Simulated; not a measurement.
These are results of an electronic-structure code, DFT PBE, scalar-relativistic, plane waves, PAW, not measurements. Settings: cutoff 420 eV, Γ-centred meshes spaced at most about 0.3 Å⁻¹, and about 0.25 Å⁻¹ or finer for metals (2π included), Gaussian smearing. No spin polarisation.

These are static total energies at zero pressure.

Two forms of Rb3Sr2P3 were relaxed alike.

A.

```
Rb Sr P
1.0
     2.58268    1.49111   12.39243
    -2.58268    1.49111   12.39243
     0.00000   -2.98222   12.39243
Rb Sr P
3 2 3
Direct
  0.23078 0.23078 0.23078
  0.75923 0.75923 0.75923
  0.63628 0.63628 0.63628
  0.04038 0.04038 0.04038
  0.49300 0.49300 0.49300
  0.12764 0.12764 0.12764
  0.86036 0.86036 0.86036
  0.35234 0.35234 0.35234
```

B.

```
Rb Sr P
1.0
     5.27658   -2.60691    0.00000
     5.27658    2.60691    0.00000
    -2.02522    0.00000    9.71202
Rb Sr P
3 2 3
Direct
  0.70478 0.70478 0.28938
  0.26394 0.26394 0.70400
  0.36707 0.36707 0.13318
  0.99836 0.99836 0.88673
  0.56421 0.56421 0.57935
  0.91612 0.91612 0.58498
  0.02164 0.02164 0.40360
  0.66312 0.66312 0.91878
```

Task: Which is lower in energy, and by how much?

Result: B is lower, by 181 meV/atom. A has space group R3m (No. 160), 35.8 Å³/atom and no gap on its mesh; B has space group Cm (No. 8), 33.4 Å³/atom and a gap of 0.52 eV. Counting P atoms around Rb and Sr (those within 1.25 times the shortest such distance or 1.15 times the sum of covalent radii; a plus sign parts nearer from farther groups; a slash parts the counts of unlike sites), A has Rb 3/3+1/3+4, Sr 4/6 and B has Rb 5/6, Sr 3+1/5+1. B holds P–P pairs (shortest 2.30 Å); in A the shortest P–P distance is 3.86 Å. The denser one is the lower, and pressure would at first widen the difference. Origin: A, invented; B, invented, then shaken at random and relaxed again.

Kohn–Sham gaps at this level usually fall short of measured ones. Cells relaxed within their symmetry can be saddle points.
